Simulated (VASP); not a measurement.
# SiC: convergence, band structure

SiC, F-43m (no. 216), 2 atoms in the cell. TB-mBJ; PAW potentials Si, C (PBE set). VASP 6.6.1.

Wanted: band energies at the path's corners within 0.02 eV; gap on the path within 0.01 eV.

What the run is for: bands; Route: KPOINTS_OPT.

Band energies at the path's corners: the two highest filled and two next bands alone, counted from the valence top.

POSCAR:
```
SiC
1.0
    0.0000000000      2.1790000000      2.1790000000
    2.1790000000      0.0000000000      2.1790000000
    2.1790000000      2.1790000000      0.0000000000
Si C
1 1
Direct
    0.0000000000      0.0000000000      0.0000000000
    0.7500000000      0.7500000000      0.7500000000
```

The series start from Plane-wave cutoff (eV): 460; k-point mesh: 7 × 7 × 7; k points a path segment: 12; Precision mode (PREC): Accurate; Bands in all (NBANDS): 16; Electronic threshold (eV): 1e-6. Each series keeps the choices made before it, and each single choice may use up half of a tolerance. Times cover all steps of a run.

## Plane-wave cutoff (eV)

| Plane-wave cutoff (eV) | Band energies at the path's corners, largest deviation (eV) | Gap on the path (eV) | Time (s) |
|---|---|---|---|
| 320 | 0.037 | 2.343 | 21 |
| 400 | 0.009 | 2.343 | 26 |
| 460 | 0.004 | 2.345 | 41 |
| 520 | 0.003 | 2.345 | 43 |
| 640 (reference) | 0.000 | 2.348 | 71 |

Chosen: 400, the loosest value from which every tighter one stays within half of the tolerance.

## k-point mesh

| k-point mesh | Band energies at the path's corners, largest deviation (eV) | Gap on the path (eV) | Time (s) |
|---|---|---|---|
| 3 × 3 × 3 | 0.081 | 2.362 | 19 |
| 4 × 4 × 4 | 0.024 | 2.347 | 23 |
| 5 × 5 × 5 | 0.008 | 2.344 | 21 |
| 6 × 6 × 6 | 0.003 | 2.344 | 27 |
| 7 × 7 × 7 | 0.001 | 2.343 | 26 |
| 9 × 9 × 9 | 0.000 | 2.343 | 34 |
| 11 × 11 × 11 | 0.000 | 2.343 | 48 |
| 14 × 14 × 14 (reference) | 0.000 | 2.343 | 72 |

Chosen: 5 × 5 × 5.

## k points a path segment

| k points a path segment | Band energies at the path's corners, largest deviation (eV) | Gap on the path (eV) | Time (s) |
|---|---|---|---|
| 5 | 0.000 | 2.344 | 17 |
| 8 | 0.000 | 2.344 | 20 |
| 12 | 0.000 | 2.344 | 21 |
| 20 | 0.000 | 2.344 | 27 |
| 32 (reference) | 0.000 | 2.344 | 38 |

Chosen: 5.

## Precision mode (PREC)

| Precision mode (PREC) | Band energies at the path's corners, largest deviation (eV) | Gap on the path (eV) | Time (s) |
|---|---|---|---|
| SingleN | 0.011 | 2.355 | 13 |
| Normal | 0.000 | 2.344 | 13 |
| Accurate (reference) | 0.000 | 2.344 | 17 |

Chosen: Normal.

## Bands in all (NBANDS)

| Bands in all (NBANDS) | Band energies at the path's corners, largest deviation (eV) | Gap on the path (eV) | Time (s) |
|---|---|---|---|
| 6 | 0.013 | 2.344 | 10 |
| 7 | 0.002 | 2.344 | 9.5 |
| 8 | 0.000 | 2.344 | 12 |
| 10 | 0.000 | 2.344 | 10 |
| 16 | 0.000 | 2.344 | 13 |
| 26 (reference) | 0.000 | 2.344 | 16 |

Chosen: 7.

## Electronic threshold (eV)

| Electronic threshold (eV) | Band energies at the path's corners, largest deviation (eV) | Gap on the path (eV) | Time (s) |
|---|---|---|---|
| 0.001 | 0.013 | 2.360 | 6.4 |
| 0.0001 | 0.002 | 2.344 | 8.3 |
| 1e-5 | 0.002 | 2.344 | 10 |
| 1e-6 | 0.002 | 2.344 | 9.5 |
| 1e-7 (reference) | 0.000 | 2.344 | 11 |

Chosen: 0.0001.

## All choices together

| Input | Band energies at the path's corners, largest deviation (eV) | Gap on the path (eV) | Time (s) |
|---|---|---|---|
| the program's defaults (naive) | 0.010 | 2.344 | 11 |
| chosen settings | 0.010 | 2.344 | 8.3 |
| reference settings throughout | 0.000 | 2.348 | 394 |

The tolerance is met.

## The input

INCAR.step1:
```
SYSTEM = SiC
  ALGO = Normal
  EDIFF = 1E-4
  EFERMI = MIDGAP
  ENCUT = 400
  GGA = PE
  GGA_COMPAT = .False.
  ISMEAR = 0
  LASPH = .True.
  LCHARG = .False.
  LREAL = .False.
  LWAVE = .True.
  NBANDS = 7
  NELM = 120
  PREC = Normal
  SIGMA = 0.03
```

INCAR.step2, as INCAR.step1 but for:
```
- GGA = PE
- LWAVE = .True.
+ ISTART = 1
+ LMIXTAU = .True.
+ LWAVE = .False.
+ METAGGA = MBJ
```

KPOINTS:
```
Automatic mesh
0
Gamma
  5 5 5
  0 0 0
```

KPOINTS_OPT:
```
path GXWKGLUWLK,UX
5
line-mode
reciprocal
 0.0000000000  0.0000000000  0.0000000000  G
 0.5000000000  0.0000000000  0.5000000000  X

 0.5000000000  0.0000000000  0.5000000000  X
 0.5000000000  0.2500000000  0.7500000000  W

 0.5000000000  0.2500000000  0.7500000000  W
 0.3750000000  0.3750000000  0.7500000000  K

 0.3750000000  0.3750000000  0.7500000000  K
 0.0000000000  0.0000000000  0.0000000000  G

 0.0000000000  0.0000000000  0.0000000000  G
 0.5000000000  0.5000000000  0.5000000000  L

 0.5000000000  0.5000000000  0.5000000000  L
 0.6250000000  0.2500000000  0.6250000000  U

 0.6250000000  0.2500000000  0.6250000000  U
 0.5000000000  0.2500000000  0.7500000000  W

 0.5000000000  0.2500000000  0.7500000000  W
 0.5000000000  0.5000000000  0.5000000000  L

 0.5000000000  0.5000000000  0.5000000000  L
 0.3750000000  0.3750000000  0.7500000000  K

 0.6250000000  0.2500000000  0.6250000000  U
 0.5000000000  0.0000000000  0.5000000000  X
```

Commands (each step's output is kept before the next begins):
```
cat potpaw_PBE.64/Si/POTCAR potpaw_PBE.64/C/POTCAR > POTCAR
cp INCAR.step1 INCAR
mpirun -np 1 vasp_std > vasp.out
cp INCAR.step2 INCAR
mpirun -np 1 vasp_std > vasp.out
```

The naive input happens to agree within the tolerance here, in 11 s.

Limits: 5 points a segment give these numbers, but are too few to draw the bands.

The chosen input took VASP 6.6.1 8.3 s on 1 core (AMD EPYC 7R13 (Zen 3)), a shared host.

## An input that fails: cutoff far too low

It runs to its end, but against the unchanged starting input it is off by 0.213 eV in the band energies at the path's corners, 0.051 eV in the gap on the path.

Changes against the starting input:
```
(all steps)
- NELM = 120
- ENCUT = 460
+ NELM = 77
+ ENCUT = 220
```
